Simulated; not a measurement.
## Rb (bcc)

Method: r²SCAN, scalar-relativistic; no spin polarisation; PAW, 500 eV, 10×10×10 k-mesh, Gaussian smearing of 0.05 eV. The datasets are the program's generated set soft_2.

```yaml
crystal:
  lattice:
    - [-2.87426, 2.87426, 2.87426]
    - [2.87426, -2.87426, 2.87426]
    - [2.87426, 2.87426, -2.87426]
  atoms:
    - { symbol: Rb, position: [0.00000, 0.00000, 0.00000] }
```

Cell and atoms are those of this level's equilibrium.

Path: Γ–H–N–Γ–P–H | P–N, with Γ = (0.000, 0.000, 0.000), H = (0.500, -0.500, 0.500), N = (0.000, 0.000, 0.500), P = (0.250, 0.250, 0.250) in reciprocal vectors of the calculation's cell.

Levels between -6 and 6 eV from the Fermi level at the path's named points:
| point | below E_F (eV) | above E_F (eV) |
| --- | --- | --- |
| Γ | -2.04 | 4.07 4.07 4.07 5.02 5.02 |
| H |  | 1.35 1.35 3.40 3.40 3.40 5.42 |
| N |  | 0.36 0.69 2.86 4.70 5.39 5.68 |
| P |  | 1.33 1.33 1.33 3.04 5.80 5.80 |

(1) By these bands, is it a metal or an insulator, and if it has a gap, where are the band edges on this path?

Answer:

(1) A metal: bands cross the Fermi level.

With 9 valence electrons in the calculation's cell and no magnetic order, the bands, two electrons each, can't all be full or empty: band theory demands a metal.

It took about 19 core-seconds on a shared host. The relaxed cell is 7 % larger in volume than the cell of this structure in the Crystallography Open Database (88.37 Å³/atom, 1955).
